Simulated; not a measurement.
Computed with DFT PBE, scalar-relativistic, plane waves, PAW. The screen uses 420 eV, coarse Γ-centred meshes (up to 0.6 Å⁻¹ on the start cell), Gaussian smearing of 0.15 eV, tolerances of 0.08 eV/Å and 0.8 GPa and 16 steps at most, with the symmetry of each start kept. No spin polarisation. Energies are free energies per atom, good to about 0.1 eV/atom between metallic cells, end volumes are rough, and groups of ends are read at 0.1 Å.

Two trial cells of Tl3ICl2, not yet relaxed:

A.

```yaml
crystal:
  lattice:
    - [6.81582, 0.00000, 0.00000]
    - [-3.40791, 5.90268, 0.00000]
    - [0.00000, 0.00000, 5.46399]
  atoms:
    - { symbol: Tl, position: [0.50000, 0.00000, 0.50000] }
    - { symbol: Tl, position: [0.00000, 0.50000, 0.50000] }
    - { symbol: Tl, position: [0.50000, 0.50000, 0.50000] }
    - { symbol: I, position: [0.00000, 0.00000, 0.50000] }
    - { symbol: Cl, position: [0.33333, 0.66667, 0.00000] }
    - { symbol: Cl, position: [0.66667, 0.33333, 0.00000] }
```

B.

```yaml
crystal:
  lattice:
    - [2.55716, -3.93191, 0.00000]
    - [2.55716, 3.93191, 0.00000]
    - [0.00000, 0.00000, 9.50486]
  atoms:
    - { symbol: Tl, position: [0.50000, 0.50000, 0.23838] }
    - { symbol: Tl, position: [0.50000, 0.50000, 0.76162] }
    - { symbol: Tl, position: [0.50000, 0.50000, 0.00000] }
    - { symbol: I, position: [0.50000, 0.50000, 0.50000] }
    - { symbol: Cl, position: [0.00000, 0.00000, 0.50000] }
    - { symbol: Cl, position: [0.00000, 0.00000, 0.00000] }
```

Question: Compare their energies before and after the relaxation.

Answer: As given, A is lower by 1.87 eV/atom. Relaxed, A is lower by 0.55 eV/atom, so the order holds. A goes from P6/mmm at 36.6 Å³/atom to P6/mmm at 39.0 Å³/atom and gains 0.16 eV/atom. B goes from Cmmm at 31.9 Å³/atom to Cmmm at 49.5 Å³/atom and gains 1.47 eV/atom. The closest pair in A goes from Tl–Cl at 3.37 Å to Tl–Cl at 3.21 Å. The closest pair in B goes from Tl–Tl at 2.27 Å to Tl–I at 2.98 Å. At the end: counting Cl or I atoms around Tl (for each partner element, those within 1.25 times its shortest distance or 1.15 times the sum of covalent radii, where it is the nearest in units of that sum or under 1.3; the shortest distance is added where it is long for a bond; a slash parts the counts of unlike sites), A has Tl 4 from 3.2 Å and B has Tl 1/2 from 3.0 Å.

Weakly bound directions are ill-defined at this level, which has no dispersion term (Cmmm), and this can change margins and order among such cells. Spin–orbit coupling, which can matter for I and Tl, is left out.

Of two of the runs behind this (PBE cell relaxation; inputs of 6 atoms), the shorter took 33 s of wall time and the longer 2.9 min, on one thread of Intel Xeon at 2.5 GHz (Skylake/Cascade Lake). Launch command: `dft run input.yaml --threads 1 --pin off --max-ram 2560MiB --backend cpu --events-out ev --progress --plain --runs-dir out`. The hosts were shared, and the program was a development build.
